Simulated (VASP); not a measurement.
Runs of VASP 6.6.1 on In2SbAs. It takes space group Cm (No. 8, monoclinic). The conventional cell has a = 14.939 Å, b = 4.504 Å, c = 7.802 Å, α = 90.00°, β = 100.02°, γ = 90.00°. Around In (site symmetry m) lie 2 As at 2.76 Å and 2 Sb at 2.76 Å. In (site symmetry m) is surrounded by 1 As at 2.76 Å and 3 Sb at 2.76 Å. In (site symmetry m) has 2 Sb at 2.76 Å and 2 As at 2.76 Å as nearest neighbours. In (site symmetry m) has 3 As at 2.76 Å and 1 Sb at 2.76 Å as nearest neighbours. Sb (site symmetry m) has 4 In at 2.76 Å as nearest neighbours. Sb (site symmetry m) is surrounded by 4 In at 2.76 Å. As (site symmetry m) is surrounded by 4 In at 2.76 Å. As (site symmetry m) is surrounded by 4 In at 2.76 Å. The cell comes from a database or a generator and needn't be the stable form of this composition.

| task | level | potentials or basis | cell | k mesh | cutoff (eV) | mesh quality | gap on the mesh (eV) | pressure (GPa) | relaxed volume (Å³/atom) | largest force (eV/Å) |
| --- | --- | --- | --- | --- | --- | --- | --- | --- | --- | --- |
| relaxation of cell and atoms | LDA | VASP PAW LDA potentials, release 64 (In_d, Sb, As) | relaxed | 3 × 3 × 2 | 300 | not flagged | 0.07 | 0.0 | 30.29 | 0.02 |
| band structure | PBEsol | VASP PAW PBE potentials, release 64 (In_d, Sb, As) | Cm, 32.31 Å³/atom | 5 × 5 × 4 | 520 | not flagged | - | (b) | - | 1.03 |
| band structure | PBEsol | VASP PAW PBE potentials, release 64 (In_d, Sb, As) | P1, 31.45 Å³/atom | 2 × 2 × 2 | 520 | coarse | - | 0.0 | - | - |
| relaxation of cell and atoms | PBEsol | VASP PAW PBE potentials, release 64 (In_d, Sb, As) | relaxed | 2 × 2 × 2 | 600 | coarse | 0.11 | 0.0 | 31.45 | - |
| band structure | LDA | VASP PAW LDA potentials, release 64 (In_d, Sb, As) | P1, 30.29 Å³/atom | 3 × 3 × 2 | 300 | coarse | - | (a) | - | 0.02 |

Alike in all rows: no spin polarisation; smearing gaussian 0.02 eV.

Problem. Estimate the missing entries.

Solution. (a) 0.1; (b) -1.0.

Caveats: some runs use coarse meshes; spin-orbit coupling is left out, which moves the levels of the heavy elements; the PAW data sets were made with another functional, which shifts forces and pressure a little (some runs).

A k mesh can miss the band edges, and the runs leave out spin-orbit coupling on As, In, Sb.

Wall-clock times with 16 atoms in the input: LDA band structure, 6.4 min; LDA cell relaxation, 8.3 min; PBEsol band structure (2 runs), 13 min each; PBEsol cell relaxation, 37 min. They ran on 8 MPI ranks of various AMD EPYC and Intel Xeon processors. Launch command: `mpirun -np 8 vasp_std > vasp.out`. Each time covers all that its run computed. The hosts were shared, so the times are rough.
